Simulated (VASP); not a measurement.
# Si7Ge (P-43m) in VASP: further runs

The runs below take Si7Ge through relaxation of cell and atoms, with PBEsol.

Program: VASP 6.6.1. These are calculated values, not measurements. Logs are shortened: lines on timing, memory, paths and dates and some standing lists are left out, and cuts for length are marked.

## 1. The crystal as given

The structure is cubic, space group P-43m (No. 215). The conventional cell has a = 5.463 Å, b = 5.463 Å, c = 5.463 Å, α = 90.00°, β = 90.00°, γ = 90.00°. Around Ge (site symmetry -43m) lie 4 Si at 2.37 Å. Si (site symmetry -42m) is surrounded by 4 Si at 2.37 Å. Si (site symmetry 3m) has 1 Ge at 2.37 Å and 3 Si at 2.37 Å as nearest neighbours.

The cell was built by a generator and needn't be a form met in nature.

## 2. Relaxation of cell and atoms, PBEsol

Input file INCAR:

```
SYSTEM = Si7Ge
  PREC = Accurate
  ENCUT = 600
  EDIFF = 1E-6
  ISMEAR = 0
  SIGMA = 0.03
  LREAL = .False.
  LASPH = .True.
  NELM = 80
  ALGO = Normal
  ISIF = 3
  LWAVE = .False.
  LCHARG = .False.
  GGA = PS
  IBRION = 2
  NSW = 90
  EDIFFG = -0.01
  KPAR = 4
```

Input file KPOINTS:

```
Automatic mesh
0
Gamma
  6 6 6
  0 0 0
```

Input file POSCAR:

```
Si7Ge
1.0
    5.4628031700      0.0000000000      0.0000000000
    0.0000000000     -5.4628031700      0.0000000000
    0.0000000000      0.0000000000     -5.4628031700
Ge Si
1 7
Direct
    0.7500000000      0.7500000000      0.7500000000
    0.2500000000      0.2500000000      0.7500000000
    0.2500000000      0.7500000000      0.2500000000
    0.7500000000      0.2500000000      0.2500000000
    0.5000000000      0.0000000000      0.0000000000
    0.0000000000      0.5000000000      0.0000000000
    0.0000000000      0.0000000000      0.5000000000
    0.5000000000      0.5000000000      0.5000000000
```

Potentials or basis: VASP PAW PBE potentials, release 64 (Ge_d, Si).

Started as:

```
> cat potpaw_PBE.64/Ge_d/POTCAR potpaw_PBE.64/Si/POTCAR > POTCAR
> mpirun -np 4 vasp_std > vasp.out
```

OUTCAR:

```text
SYSTEM = Si7Ge
   PREC = Accurate
   ENCUT = 600
   EDIFF = 1E-6
   ISMEAR = 0
   LREAL = .False.
   LASPH = .True.
   NELM = 80
   ISIF = 3
   GGA = PS
   IBRION = 2
   NSW = 90
   EDIFFG = -0.01

 ion  position               nearest neighbor table
   1  0.750  0.750  0.750-   5 2.37   6 2.37   7 2.37   8 2.37
   2  0.250  0.250  0.750-   5 2.37   6 2.37   7 2.37   8 2.37
   3  0.250  0.750  0.250-   5 2.37   6 2.37   7 2.37   8 2.37
   4  0.750  0.250  0.250-   5 2.37   6 2.37   7 2.37   8 2.37
   5  0.500  0.000  0.000-   1 2.37   2 2.37   3 2.37   4 2.37
   6  0.000  0.500  0.000-   1 2.37   2 2.37   3 2.37   4 2.37
   7  0.000  0.000  0.500-   1 2.37   2 2.37   3 2.37   4 2.37
   8  0.500  0.500  0.500-   1 2.37   2 2.37   3 2.37   4 2.37

  LATTYP: Found a simple cubic cell.
 ALAT       =     5.4628031700

  Lattice vectors:

 A1 = (   5.4628031700,   0.0000000000,   0.0000000000)
 A2 = (   0.0000000000,  -5.4628031700,   0.0000000000)
 A3 = (   0.0000000000,   0.0000000000,  -5.4628031700)

Analysis of symmetry for initial positions (statically):
=====================================================================
 Subroutine PRICEL returns:
 Original cell was already a primitive cell.

 Routine SETGRP: Setting up the symmetry group for a
 simple cubic supercell.

 Subroutine GETGRP returns: Found 24 space group operations
 (whereof  6 operations were pure point group operations)
 out of a pool of 48 trial point group operations.

The static configuration has the point symmetry C_3v.
 The point group associated with its full space group is T_d .

Analysis of symmetry for dynamics (positions and initial velocities):
=====================================================================
 Subroutine PRICEL returns:
 Original cell was already a primitive cell.

 Routine SETGRP: Setting up the symmetry group for a
 simple cubic supercell.

 Subroutine GETGRP returns: Found 24 space group operations
 (whereof  6 operations were pure point group operations)
 out of a pool of 48 trial point group operations.

The dynamic configuration has the point symmetry C_3v.
 The point group associated with its full space group is T_d .

 Subroutine INISYM returns: Found 24 space group operations
 (whereof  6 operations are pure point group operations),
 and found     1 'primitive' translations

----------------------------------------------------------------------------------------

                                     Primitive cell

  volume of cell :     163.0222

  direct lattice vectors                    reciprocal lattice vectors
     5.462803170  0.000000000  0.000000000     0.183056202  0.000000000  0.000000000
     0.000000000 -5.462803170  0.000000000     0.000000000 -0.183056202  0.000000000
     0.000000000  0.000000000 -5.462803170     0.000000000  0.000000000 -0.183056202

  length of vectors
     5.462803170  5.462803170  5.462803170     0.183056202  0.183056202  0.183056202

  position of ions in fractional coordinates (direct lattice)
     0.750000000  0.750000000  0.750000000
     0.250000000  0.250000000  0.750000000
     0.250000000  0.750000000  0.250000000
     0.750000000  0.250000000  0.250000000
     0.500000000  0.000000000  0.000000000
     0.000000000  0.500000000  0.000000000
     0.000000000  0.000000000  0.500000000
     0.500000000  0.500000000  0.500000000

  ion indices of the primitive-cell ions
   primitive index   ion index
                 1           1
                 2           2
                 3           3
                 4           4
                 5           5
                 6           6
                 7           7
                 8           8

----------------------------------------------------------------------------------------

 KPOINTS: Automatic mesh

Automatic generation of k-mesh.
 Grid dimensions read from file:
 generate k-points for:    6    6    6

 Generating k-lattice:

  Cartesian coordinates                     Fractional coordinates (reciprocal lattice)
     0.030509367  0.000000000  0.000000000     0.166666667  0.000000000  0.000000000
     0.000000000 -0.030509367  0.000000000     0.000000000  0.166666667  0.000000000
     0.000000000  0.000000000 -0.030509367     0.000000000  0.000000000  0.166666667

  Length of vectors
     0.030509367  0.030509367  0.030509367

  Shift w.r.t. Gamma in fractional coordinates (k-lattice)
     0.000000000  0.000000000  0.000000000

 Subroutine IBZKPT returns following result:
 ===========================================

 Found     20 irreducible k-points:

 Following reciprocal coordinates:
            Coordinates               Weight
  0.000000  0.000000  0.000000      1.000000
  0.166667  0.000000  0.000000      6.000000
  0.333333  0.000000  0.000000      6.000000
  0.500000  0.000000  0.000000      3.000000
  0.166667  0.166667  0.000000     12.000000
  0.333333  0.166667  0.000000     24.000000
[... 12 lines left out ...]
  0.500000  0.500000  0.333333      6.000000
  0.500000  0.500000  0.500000      1.000000
   k-points           NKPTS =     20   k-points in BZ     NKDIM =     20   number of bands    NBANDS=     26
   number of dos      NEDOS =    301   number of ions     NIONS =      8
   total plane-waves  NPLWV = 110592
   dimension x,y,z NGX =    48 NGY =   48 NGZ =   48
   dimension x,y,z NGXF=    96 NGYF=   96 NGZF=   96
   ions per type =               1   7
   NGX,Y,Z   is equivalent  to a cutoff of  14.61, 14.61, 14.61 a.u.
   NGXF,Y,Z  is equivalent  to a cutoff of  29.22, 29.22, 29.22 a.u.
 SYSTEM =  Si7Ge
   PREC   = accura    normal or accurate (medium, high low for compatibility)
   ISTART =      0    job   : 0-new  1-cont  2-samecut
   ICHARG =      2    charge: 1-file 2-atom 10-const
   ISPIN  =      1    spin polarized calculation?
   LNONCOLLINEAR =      F non collinear calculations
   LSORBIT =      F    spin-orbit coupling
   LASPH  =      T    aspherical Exc in radial PAW
   ENCUT  =  600.0 eV  44.10 Ry    6.64 a.u.  10.91 10.91 10.91*2*pi/ulx,y,z
   NELM   =     80;   NELMIN=  2; NELMDL= -5     # of ELM steps
   EDIFF  = 0.1E-05   stopping-criterion for ELM
   LREAL  =      F    real-space projection
   EDIFFG = -.1E-01   stopping-criterion for IOM
   NSW    =     90    number of steps for IOM
   IBRION =      2    ionic relax: 0-MD 1-quasi-New 2-CG
   NFREE  =      1    steps in history (QN), initial steepest desc. (CG)
   ISIF   =      3    stress and relaxation
   ISYM   =      2    0-nonsym 1-usesym 2-fastsym
   POTIM  = 0.5000    time-step for ionic-motion
   TEBEG  =    0.0;   TEEND  =   0.0 temperature during run
   PSTRESS=    0.0 pullay stress
   NELECT =      42.0000    total number of electrons
   NUPDOWN=      -1.0000    fix difference up-down
   EMIN   =  10.00;   EMAX   =-10.00  energy-range for DOS
   EFERMI =   0.00;   METHOD = LEGACY
   ISMEAR =     0;   SIGMA  =   0.03  broadening in eV -4-tet -1-fermi 0-gaus
   EFERMI_NEDOS =   21; number of points for ismear=-14 and -15
   IALGO  =     38    algorithm
   IMIX   =      4    mixing-type and parameters
     AMIX     =   0.40;   BMIX     =  1.00
     AMIX_MAG =   1.60;   BMIX_MAG =  1.00
  volume/ion in A,a.u.               =      20.38       137.52
  Fermi-wavevector in a.u.,A,eV,Ry     =   1.041699  1.968526 14.764191  1.085137
  Thomas-Fermi vector in A             =   2.176332
   LORBIT       =      0    0 simple, 1 ext, 2 COOP (PROOUT), +10 PAW based schemes
   GGA     = PS    functional components
   LHFCALC =     F    Hartree Fock is set to
   AEXX    =    0.0000 exact exchange contribution
   IVDW    =     0    specifies the selected vdW correction
   LEPSILON=     F    determine dielectric tensor
   LRPA    =     F    only Hartree local field effects (RPA)
 conjugate gradient relaxation of ions
 non-spin polarized calculation
 Gauss-broadening in eV      SIGMA  =   0.03
  energy-cutoff  :      600.00
  volume of cell :      163.02
 maximum number of plane-waves:      5520
 NGX is ok and might be reduce to    48
   NGX = 21   NGY = 21   NGZ = 21

--------------------------------------- Ionic step        1  -------------------------------------------

 number of electron      42.0000002 magnetization

 Free energy of the ion-electron system (eV)
  ---------------------------------------------------
  ext. energy  EPLUGINS =         0.00000000
  ---------------------------------------------------
  free energy    TOTEN  =       -45.10878644 eV

  energy without entropy =      -45.10878644  energy(sigma->0) =      -45.10878644

------------------------ aborting loop because EDIFF is reached ----------------------------------------

  FORCE on cell =-STRESS in cart. coord.  units (eV):
  Direction    XX          YY          ZZ          XY          YZ          ZX
  --------------------------------------------------------------------------------------
  -------------------------------------------------------------------------------------
  Total       -0.0898397     -0.0898397     -0.0898397      0.0000000     -0.0000000      0.0000000
  in kB       -0.8829423     -0.8829423     -0.8829423      0.0000000     -0.0000000      0.0000000
  external PRESSURE =      -0.8829423 kB  Pullay stress =       0.0000000 kB

 VOLUME and BASIS-vectors are now :
 -----------------------------------------------------------------------------
  energy-cutoff  :      600.00
  volume of cell :      163.02
      direct lattice vectors                 reciprocal lattice vectors
     5.462803170  0.000000000  0.000000000     0.183056202  0.000000000  0.000000000
     0.000000000 -5.462803170  0.000000000     0.000000000 -0.183056202  0.000000000
     0.000000000  0.000000000 -5.462803170     0.000000000  0.000000000 -0.183056202
[... 85 lines left out ...]
 POSITION                                       TOTAL-FORCE (eV/Angst)
 -----------------------------------------------------------------------------------
      4.09439     -4.09439     -4.09439        -0.000000      0.000000     -0.000000
      1.36480     -1.36480     -4.09439        -0.000000      0.000000      0.000000
      1.36480     -4.09439     -1.36480        -0.000000      0.000000     -0.000000
      4.09439     -1.36480     -1.36480        -0.000000      0.000000     -0.000000
      2.71587     -0.01372     -0.01372        -0.002132     -0.002132     -0.002132
      0.01372     -2.71587     -0.01372         0.002132      0.002132     -0.002132
      0.01372     -0.01372     -2.71587         0.002132     -0.002132      0.002132
      2.71587     -2.71587     -2.71587        -0.002132      0.002132      0.002132
 -----------------------------------------------------------------------------------
    total drift:                                0.000000     -0.000000     -0.000000

  FREE ENERGIE OF THE ION-ELECTRON SYSTEM (eV)
  ---------------------------------------------------
  free  energy   TOTEN  =       -45.1280381965 eV

  energy  without entropy=      -45.1280381965  energy(sigma->0) =      -45.12803820

--------------------------------------- Ionic step        4  -------------------------------------------

 number of electron      42.0000002 magnetization

 Free energy of the ion-electron system (eV)
  ---------------------------------------------------
  ext. energy  EPLUGINS =         0.00000000
  ---------------------------------------------------
  free energy    TOTEN  =       -45.12803509 eV

  energy without entropy =      -45.12803509  energy(sigma->0) =      -45.12803509

 E-fermi :   5.7825     XC(G=0):  -9.6384

 val. band max:        5.6550590492   @ k =   0.0000   0.0000   0.0000
 cond. band min:       5.9299863729   @ k =   0.0000   0.0000   0.0000
 fundamental gap:      0.2749273237
 Fermi energy:         5.7824905029

 k-point     1 :       0.0000    0.0000    0.0000
  band No.  band energies     occupation
      1     -18.4550      2.00000
      2     -18.4550      2.00000
      3     -18.4550      2.00000
      4     -18.4287      2.00000
      5     -18.4287      2.00000
      6      -6.4473      2.00000
[... 18 lines left out ...]
     25       6.3200      0.00000
     26       6.3797      0.00000
[... 571 lines left out ...]
 POSITION                                       TOTAL-FORCE (eV/Angst)
 -----------------------------------------------------------------------------------
      4.09434     -4.09434     -4.09434         0.000000      0.000000      0.000000
      1.36478     -1.36478     -4.09434         0.000000      0.000000      0.000000
      1.36478     -4.09434     -1.36478         0.000000      0.000000     -0.000000
      4.09434     -1.36478     -1.36478         0.000000      0.000000      0.000000
      2.71556     -0.01400     -0.01400         0.002282      0.002282      0.002282
      0.01400     -2.71556     -0.01400        -0.002282     -0.002282      0.002282
      0.01400     -0.01400     -2.71556        -0.002282      0.002282     -0.002282
      2.71556     -2.71556     -2.71556         0.002282     -0.002282     -0.002282
 -----------------------------------------------------------------------------------
    total drift:                                0.000000     -0.000000     -0.000000

  FREE ENERGIE OF THE ION-ELECTRON SYSTEM (eV)
  ---------------------------------------------------
  free  energy   TOTEN  =       -45.1280350884 eV

  energy  without entropy=      -45.1280350884  energy(sigma->0) =      -45.12803509

 reached required accuracy - stopping structural energy minimisation
```

It took 48 s on 4 MPI ranks of AMD EPYC 9R45 (Zen 5), shared host; peak memory 0.36 GiB.

What came out:

```yaml
Free_energy: -45.1280 eV
Relaxed_volume: 20.34 Å³/atom
Relaxed_cell: a = 5.459 Å, b = 5.459 Å, c = 5.459 Å, α = 90.00°, β = 90.00°, γ = 90.00°
Space_group_after_relaxing_to_0.05_Å: P-43m (No. 215)
Energy_gained_by_relaxing: 2.4 meV/atom
Ionic_steps: 4
Pressure_after_relaxing: 0.1 GPa
Band_gap_on_the_k_mesh: 0.27 eV, direct
```

Step by step:
```
step  energy change (eV)  largest force (eV/Å)  pressure (GPa)  volume (Å³)
   1              0.0000                0.4034           -0.09       163.02
   2             -0.0186                0.0749            0.06       162.76
   3             -0.0193                0.0037            0.09       162.70
   4             -0.0192                0.0040            0.07       162.69
```

Final structure:
```cif
data_structure
_symmetry_space_group_name_H-M 'P 1'
_symmetry_Int_Tables_number 1
_cell_length_a 5.4591
_cell_length_b 5.4591
_cell_length_c 5.4591
_cell_angle_alpha 90.000
_cell_angle_beta 90.000
_cell_angle_gamma 90.000
_cell_volume 162.69
loop_
_atom_site_label
_atom_site_type_symbol
_atom_site_fract_x
_atom_site_fract_y
_atom_site_fract_z
_atom_site_occupancy
Ge1 Ge 0.75000 0.75000 0.75000 1
Si1 Si 0.25000 0.25000 0.75000 1
Si2 Si 0.25000 0.75000 0.25000 1
Si3 Si 0.75000 0.25000 0.25000 1
Si4 Si 0.49744 0.00256 0.00256 1
Si5 Si 0.00256 0.49744 0.00256 1
Si6 Si 0.00256 0.00256 0.49744 1
Si7 Si 0.49744 0.49744 0.49744 1
```

Levels at points of the mesh, in eV from the valence-band top:
| k point | band 17 | band 18 | band 19 | band 20 | band 21 | band 22 | band 23 | band 24 | band 25 | band 26 |
| --- | --- | --- | --- | --- | --- | --- | --- | --- | --- | --- |
| (0.00, 0.00, 0.00) | -2.87 | -2.87 | 0.00 | 0.00 | 0.00 | 0.27 | 0.66 | 0.66 | 0.66 | 0.72 |
| (0.50, 0.00, 0.00) | -3.51 | -1.98 | -1.98 | -1.86 | -1.86 | 0.94 | 1.11 | 3.01 | 3.02 | 4.15 |
| (0.50, 0.50, 0.00) | -3.79 | -1.48 | -1.36 | -1.29 | -1.29 | 2.25 | 2.25 | 2.33 | 2.52 | 4.68 |
| (0.50, 0.50, 0.50) | -1.28 | -1.28 | -1.10 | -1.10 | -1.10 | 0.97 | 1.42 | 1.42 | 1.42 | 3.18 |

Caveat: the PAW data sets were made with another functional, which shifts forces and pressure a little. A k mesh can miss the band edges.

## 3. Relaxation of cell and atoms, PBEsol

This run uses another cell than the first one, of 20.34 Å³/atom, 0.998 times its volume.

Edit INCAR of step 2 so:

```diff
@@ -3,3 +3,3 @@
   ENCUT = 600
-  EDIFF = 1E-6
+  EDIFF = 1E-7
   ISMEAR = 0
@@ -16,3 +16,3 @@
   NSW = 90
-  EDIFFG = -0.01
+  EDIFFG = -0.005
   KPAR = 4
```

KPOINTS is that of step 2.

Input file POSCAR:

```
Si7Ge                                   
1.0
    5.4591138974      0.0000000000      0.0000000000
   -0.0000000000     -5.4591138974      0.0000000000
    0.0000000000      0.0000000000     -5.4591138974
  Ge              Si            
     1     7
Direct
     0.7500000000000000    0.7500000000000000    0.7500000000000000
     0.2500000000000000    0.2500000000000000    0.7500000000000000
     0.2500000000000000    0.7500000000000000    0.2500000000000000
     0.7500000000000000    0.2500000000000000    0.2500000000000000
     0.4974358253224443    0.0025641746775557    0.0025641746775557
     0.0025641746775557    0.4974358253224443    0.0025641746775557
     0.0025641746775557    0.0025641746775557    0.4974358253224443
     0.4974358253224443    0.4974358253224443    0.4974358253224443
```

Potentials or basis: VASP PAW PBE potentials, release 64 (Ge_d, Si).

Started as:

```
> cat potpaw_PBE.64/Ge_d/POTCAR potpaw_PBE.64/Si/POTCAR > POTCAR
> mpirun -np 4 vasp_std > vasp.out
```

It took 48 s on 4 MPI ranks of AMD EPYC 9R45 (Zen 5), shared host; peak memory 0.35 GiB.

Results (log left out):

```yaml
Free_energy: -45.1281 eV
Relaxed_volume: 20.35 Å³/atom
Relaxed_cell: a = 5.461 Å, b = 5.461 Å, c = 5.461 Å, α = 90.00°, β = 90.00°, γ = 90.00°
Space_group_after_relaxing_to_0.05_Å: P-43m (No. 215)
Energy_gained_by_relaxing: 0.0 meV/atom
Ionic_steps: 3
Pressure_after_relaxing: 0.0 GPa
Band_gap_on_the_k_mesh: 0.28 eV, direct
```

Forces in eV/Å, atoms in the order of the input:
```
Ge   0.000  0.000  0.000
Si   0.000  0.000  0.000
Si   0.000  0.000  0.000
Si   0.000  0.000  0.000
Si   0.001  0.001  0.001
Si  -0.001 -0.001  0.001
Si  -0.001  0.001 -0.001
Si   0.001 -0.001 -0.001
```

Final structure:
```cif
data_structure
_symmetry_space_group_name_H-M 'P 1'
_symmetry_Int_Tables_number 1
_cell_length_a 5.4607
_cell_length_b 5.4607
_cell_length_c 5.4607
_cell_angle_alpha 90.000
_cell_angle_beta 90.000
_cell_angle_gamma 90.000
_cell_volume 162.83
loop_
_atom_site_label
_atom_site_type_symbol
_atom_site_fract_x
_atom_site_fract_y
_atom_site_fract_z
_atom_site_occupancy
Ge1 Ge 0.75000 0.75000 0.75000 1
Si1 Si 0.25000 0.25000 0.75000 1
Si2 Si 0.25000 0.75000 0.25000 1
Si3 Si 0.75000 0.25000 0.25000 1
Si4 Si 0.49745 0.00255 0.00255 1
Si5 Si 0.00255 0.49745 0.00255 1
Si6 Si 0.00255 0.00255 0.49745 1
Si7 Si 0.49745 0.49745 0.49745 1
```

Levels at points of the mesh, in eV from the valence-band top:
| k point | band 18 | band 19 | band 20 | band 21 | band 22 | band 23 | band 24 | band 25 |
| --- | --- | --- | --- | --- | --- | --- | --- | --- |
| (0.00, 0.00, 0.00) | -2.87 | 0.00 | 0.00 | 0.00 | 0.28 | 0.66 | 0.66 | 0.66 |
| (0.50, 0.00, 0.00) | -1.98 | -1.98 | -1.86 | -1.86 | 0.94 | 1.11 | 3.01 | 3.02 |
| (0.50, 0.50, 0.00) | -1.47 | -1.35 | -1.29 | -1.29 | 2.25 | 2.25 | 2.33 | 2.51 |
| (0.50, 0.50, 0.50) | -1.28 | -1.10 | -1.10 | -1.10 | 0.96 | 1.42 | 1.42 | 1.42 |

Caveat: the PAW data sets were made with another functional, which shifts forces and pressure a little. Expect the measured gap to be larger: semilocal functionals such as PBEsol lack the derivative discontinuity.
